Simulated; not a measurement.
Elements on the sites of an ideal fcc lattice, at a guessed lattice constant:

```yaml
crystal:
  lattice:
    - [-5.74016, 3.82677, 1.91339]
    - [5.74016, 3.82677, -1.91339]
    - [-1.91339, -3.82677, -5.74016]
  atoms:
    - { symbol: Ni, position: [0.55000, 0.85000, 0.90000] }
    - { symbol: Ni, position: [0.35000, 0.45000, 0.30000] }
    - { symbol: Ni, position: [0.00000, 0.00000, 0.00000] }
    - { symbol: Ni, position: [0.90000, 0.30000, 0.20000] }
    - { symbol: Os, position: [0.10000, 0.70000, 0.80000] }
    - { symbol: Os, position: [0.15000, 0.05000, 0.70000] }
    - { symbol: Os, position: [0.25000, 0.75000, 0.50000] }
    - { symbol: Os, position: [0.70000, 0.90000, 0.60000] }
    - { symbol: Os, position: [0.40000, 0.80000, 0.20000] }
    - { symbol: Os, position: [0.80000, 0.60000, 0.40000] }
    - { symbol: Os, position: [0.85000, 0.95000, 0.30000] }
    - { symbol: Os, position: [0.45000, 0.15000, 0.10000] }
    - { symbol: Os, position: [0.50000, 0.50000, 0.00000] }
    - { symbol: Os, position: [0.95000, 0.65000, 0.10000] }
    - { symbol: Pt, position: [0.05000, 0.35000, 0.90000] }
    - { symbol: Pt, position: [0.20000, 0.40000, 0.60000] }
    - { symbol: Pt, position: [0.60000, 0.20000, 0.80000] }
    - { symbol: Pt, position: [0.65000, 0.55000, 0.70000] }
    - { symbol: Pt, position: [0.30000, 0.10000, 0.40000] }
    - { symbol: Pt, position: [0.75000, 0.25000, 0.50000] }
```

Cell and atoms were relaxed without symmetry on coarser meshes and computed once more. The calculation used DFT PBE, scalar-relativistic, plane waves, PAW.

Plane waves to 420 eV, a k mesh through Γ of 5×6×6 on the computed 20-atom cell and Gaussian smearing (0.10 eV); no spin polarisation.

The relaxation ran on 2×2×2 (shifted) k points with a smearing of 0.1 eV, from sites shaken by 0.02 Å.

Q: What does the relaxation give?

A: A volume of 14.13 Å³/atom and no gap on the mesh. It lies 0.10 eV/atom above the elements' standard states (static lattices, no corrections for gases). The atoms leave their sites by 0.07 Å (root mean square) and 0.12 Å at most, and the cell stretches by up to 0.8 % at fixed volume.

```
CELL_PARAMETERS angstrom
-5.74273 3.87367 1.90266
5.72984 3.85789 -1.90976
-1.91167 -3.85723 -5.73314
ATOMIC_POSITIONS crystal
Ni 0.54872 0.85559 0.90606
Ni 0.35988 0.45650 0.29974
Ni 0.00586 0.99734 0.00162
Ni 0.89407 0.29784 0.19557
Os 0.10855 0.71161 0.81070
Os 0.14301 0.03225 0.70143
Os 0.23874 0.74193 0.48690
Os 0.70427 0.89420 0.59313
Os 0.40314 0.79388 0.20028
Os 0.80054 0.60140 0.39026
Os 0.84333 0.93921 0.29878
Os 0.44748 0.15056 0.09902
Os 0.50041 0.50375 0.00894
Os 0.94788 0.65294 0.10495
Pt 0.05148 0.34113 0.90722
Pt 0.20115 0.41141 0.59641
Pt 0.59997 0.19090 0.80557
Pt 0.65589 0.56615 0.71063
Pt 0.28974 0.09675 0.39067
Pt 0.74902 0.24855 0.49257
```

The final mesh leaves forces up to 0.37 eV/Å and stresses up to 1.2 GPa: the relaxation ran on a coarser mesh, so the cell's shape, its bonds and its energy belong partly to that mesh.

Spin-orbit coupling is left out, which matters for the bands of heavy elements. Spin polarisation was left out, and a magnetic state may lie lower.

Cost: 2 runs of about 25 core-minutes in all (earlier runs that led there not counted), on Intel Xeon Platinum 8259CL (Skylake/Cascade Lake) (shared hosts).